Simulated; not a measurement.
Relaxed sheet of GaN (a trial structure of the honeycomb type), cell area A = 8.904 Å²:

```xyz
2
Lattice="3.2065 0.0000 0.0000 -1.6032 2.7769 0.0000 0.0000 0.0000 28.0000" Properties=species:S:1:pos:R:3 pbc="T T F"
Ga    0.0000    1.8513   14.0000
N     1.6032    0.9256   14.0000
```

Computed with an electronic-structure code, DFT PBE+D3(BJ), scalar-relativistic, plane waves, PAW. Plane waves to 420 eV, a k mesh through Γ of 12×12×1 on the computed 2-atom cell and Gaussian smearing (0.02 eV); no spin polarisation. The sheet is isolated along c (Coulomb cut-off).

Under strain along x with y held, atoms relaxed, stress positive in compression; ΔE is the free energy at this smearing, of which the stress is the derivative:

```
strain (%)  σxx (N/m)  σyy (N/m)  ΔE (meV/cell) thickness (Å)
        -2      2.858      1.369          15.82          0.000
        +2     -2.608     -1.110          14.64          0.000
```

Q: Which in-plane elastic constants follow from the stresses?

A: Central differences over Δε = 0.04 give C11 = 136.7 N/m from the stress along the strain and C12 = 62.0 N/m from the stress across it. The sheet is hexagonal, so C22 = C11: Poisson's ratio is C12/C11 = 0.45, Young's modulus (C11² − C12²)/C11 = 109 N/m and the shear modulus (C11 − C12)/2 = 37.3 N/m.

Q: Do the energies agree?

A: The second difference [ΔE(−ε) + ΔE(+ε)]/(A·ε²) = (15.82 + 14.64) meV/(8.904 Å² × 0.0004) × 16.02 N/m per eV/Å² = 137.0 N/m should equal C11 = 136.7 N/m; they differ by 0.3 %, so the two routes agree. The stress in compression and in tension differ in size because of the third-order constants.

Q: The gap on the k mesh is 2.353 eV at −2 %, 2.185 eV unstrained and 1.999 eV at +2 %. What is its slope?

A: On the stretched side -93 meV a percent, on the compressed side -84 meV a percent.

The sheet resists stretching much more than shear, hence the large Poisson's ratio of 0.45. In a flat honeycomb, stretching loads the σ bonds directly, while shear is largely taken up by changes in bond angle. The strongly polar Ga–N bond, with its charge drawn towards nitrogen, probably offers less angular stiffness than the more covalent bonds of graphene. The positive shear modulus and C11 > C12 support elastic stability against small homogeneous in-plane strains.

The gap narrows from compression to tension. The likely reason is that the conduction-band edge is an antibonding mixture of Ga s and N s states, which falls as the bonds lengthen, while the valence edge, mostly N p, responds less. The strain trend is more trustworthy than the gap itself, which a semilocal functional should underestimate.

The zero thickness at −2 % does not show resistance to buckling, since in a flat starting structure the out-of-plane forces vanish by mirror symmetry and relaxation cannot leave the plane.

Wall-clock times with 2 atoms in the input, where recorded: PBE+D3(BJ) cell relaxation, 27 s on one thread of AMD EPYC 7R43 (Zen 3); PBE+D3(BJ) relaxation (3 runs), 46 to 53 s each on one thread of Intel Xeon Platinum 8488C (Sapphire Rapids). Launch command: `dft run input.yaml --threads 1 --pin off --max-ram 2560MiB --backend cpu --events-out ev --progress --plain --runs-dir out`. The times give a sense of scale, and aren't a controlled comparison. The hosts were shared, and the program was a development build.
